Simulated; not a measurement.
## Polymorphs of TbGa2O3

Method: DFT PBE, scalar-relativistic, plane waves, PAW, and for the lanthanide a 4f-in-core norm-conserving potential. Settings: cutoff 690 eV, Γ-centred meshes spaced at most about 0.3 Å⁻¹, and about 0.25 Å⁻¹ or finer for metals (2π included), Gaussian smearing. No spin polarisation.

The zero of energy is the elements' standard structures at the same level (O₂ as a molecule); no fitted shifts are applied.

These are static total energies at zero pressure. The comparison covers the computed candidates alone. In P4/mmm, R-3m, C2/m, P-3m1 an odd number of valence electrons (the lanthanide is held trivalent, its 4f shell in the core) allows no gap without spin; another valence of the lanthanide, a larger cell or a magnetic state could open one.

Invented guesses were relaxed alike, and ends that match in structure were merged. ΔE counts from the first row. Coordination counts O atoms around Ga and Tb (those within 1.25 times the shortest such distance or 1.15 times the sum of covalent radii, 1.27 where that leaves under three; a plus sign parts nearer from farther groups; the shortest distance is added where it exceeds 1.18 times the sum of covalent radii). The ends were matched against large subsets of the Crystallography Open Database and the Materials Project, so a missing match doesn't prove that a structure is unreported.

| # | reached from | type and space group | atoms | Å³/atom | coordination | ΔE (meV/atom) | gap on mesh (eV) | in databases |
| --- | --- | --- | --- | --- | --- | --- | --- | --- |
| 1 | random cell | P4/mmm (No. 123) | 6 | 14.3 | Tb 6, Ga 4+1 from 2.3 Å | 0 | 0.00 | no match |
| 2 | Tb2AlFe3 type (R-3m) | R-3m (No. 166) | 6 | 15.3 | Tb 6, Ga 3 from 2.2 Å | 49 | 0.00 | no match |
| 3 | Li2HfO3 type (C2/m) | C2/m (No. 12) | 6 | 15.3 | Tb 6, Ga 5 from 2.3 Å | 88 | 0.00 | no match |
| 4 | Li3HoSb2 type (P-3m1) | P-3m1 (No. 164) | 6 | 14.7 | Tb 6, Ga 1+3 | 104 | 0.00 | no match |

The lowest: Space group P4/mmm (No. 123), tetragonal, a = 3.202 Å, c = 8.385 Å. Around Tb lie 6 O at 2.26–2.33 Å; Ga is surrounded by 4 O at 2.33 Å, 1 Ga at 2.62 Å and 1 O at 2.88 Å; around O on a site of symmetry 4mm lie 1 Tb at 2.33 Å and 4 Ga at 2.33 Å; around O on a site of symmetry 4/mmm lie 4 Tb at 2.26 Å. Its energy over the elements is −1.79 eV/atom. Whether it is stable depends on the other phases of the system, which aren't compared here. An observed structure of this formula, if there is one, may be missing.

```
CELL_PARAMETERS angstrom
3.20234 0.00000 0.00000
0.00000 3.20234 0.00000
0.00000 0.00000 8.38458
ATOMIC_POSITIONS crystal
Tb 0.50000 0.50000 0.50000
Ga 0.00000 0.00000 0.15646
Ga 0.00000 0.00000 0.84354
O 0.50000 0.50000 0.22250
O 0.50000 0.50000 0.77750
O 0.00000 0.00000 0.50000
```

The second: Space group R-3m (No. 166), trigonal, a = 6.040 Å, c = 8.693 Å. Tb is surrounded by 6 O at 2.27 Å and 2 Ga at 2.87 Å; Ga has 3 O at 2.25 Å and 1 Tb at 2.87 Å; O has 2 Ga at 2.25 Å and 2 Tb at 2.27 Å. Counting O atoms around Ga and Tb, the first has Tb 6, Ga 4+1 from 2.3 Å and the second has Tb 6, Ga 3 from 2.2 Å. Cells relaxed within their symmetry can be saddle points. Some structure types and database cells were kept out of the candidates from the start, so a known form may be missing.

The lanthanide is trivalent by construction, without f bands, f moments or other valences. The reference runs of the other elements, and any phases without the lanthanide, used 420 eV, which shifts energies against them by under 10 meV/atom. The lanthanide's reference is the lowest of its hcp, dhcp and fcc cells.
